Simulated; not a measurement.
Computed with DFT PBE, scalar-relativistic, plane waves, PAW. All cells share a 420 eV cutoff and Γ-centred k meshes spaced at most about 0.3 Å⁻¹ (2π included). No spin polarisation.

All energies are static (0 K, no zero-point motion).

Two forms of Sn3PbO4 were relaxed alike.

A.

```yaml
crystal:
  lattice:
    - [3.90617, 0.00000, 0.00000]
    - [0.00000, 3.90617, 0.00000]
    - [0.00000, 0.00000, 10.40256]
  atoms:
    - { symbol: Sn, position: [0.50000, 0.50000, 0.62057] }
    - { symbol: Sn, position: [0.00000, 0.00000, 0.39982] }
    - { symbol: Sn, position: [0.00000, 0.00000, 0.88122] }
    - { symbol: Pb, position: [0.50000, 0.50000, 0.11092] }
    - { symbol: O, position: [0.50000, 0.00000, 0.98726] }
    - { symbol: O, position: [0.50000, 0.00000, 0.50647] }
    - { symbol: O, position: [0.00000, 0.50000, 0.98726] }
    - { symbol: O, position: [0.00000, 0.50000, 0.50647] }
```

B.

```yaml
crystal:
  lattice:
    - [5.52320, 0.00000, 0.00000]
    - [0.00000, 5.52320, 0.00000]
    - [0.00000, 0.00000, 5.20527]
  atoms:
    - { symbol: Sn, position: [0.00000, 0.50000, 0.21881] }
    - { symbol: Sn, position: [0.50000, 0.00000, 0.21881] }
    - { symbol: Sn, position: [0.50000, 0.50000, 0.78522] }
    - { symbol: Pb, position: [0.00000, 0.00000, 0.75289] }
    - { symbol: O, position: [0.74597, 0.25403, 0.00607] }
    - { symbol: O, position: [0.25403, 0.74597, 0.00607] }
    - { symbol: O, position: [0.74597, 0.74597, 0.00607] }
    - { symbol: O, position: [0.25403, 0.25403, 0.00607] }
```

Question: Which arrangement of the elements on these sites is preferred, and by what margin?

Answer: B is lower, by 12 meV/atom. The two share one framework of sites and differ in which element sits where. A has space group P4mm (No. 99), 19.8 Å³/atom and a gap of 0.82 eV on its mesh; B has space group P4mm (No. 99), 19.8 Å³/atom and a gap of 0.73 eV. Counting O atoms around Pb and Sn (those within 1.25 times the shortest such distance or 1.15 times the sum of covalent radii), A and B both have Sn 4, Pb 4. In A, Sn on its first site has 4 O at 2.29 Å; Pb has 4 O at 2.34 Å; around O on its first site lie 2 Sn at 2.24 Å, 2 Pb at 2.34 Å and 4 O at 2.76 Å; 3 more sites not described. In B, Sn on a site of symmetry 2mm has 4 O at 2.25 Å; Pb is surrounded by 4 O at 2.38 Å; around O lie 3 Sn at 2.24–2.25 Å, 1 Pb at 2.38 Å and 4 O at 2.72–2.81 Å; 1 more site not described. Both come from invented guesses.

Weakly bound directions are ill-defined at this level, which has no dispersion term (P4mm at 19.8 Å³/atom), and this can change margins and order among such cells. Spin–orbit coupling, which can matter for Pb, is left out. Kohn–Sham gaps at this level usually fall short of measured ones. The missing spin–orbit coupling can work the other way here. Cells relaxed within their symmetry can be saddle points.
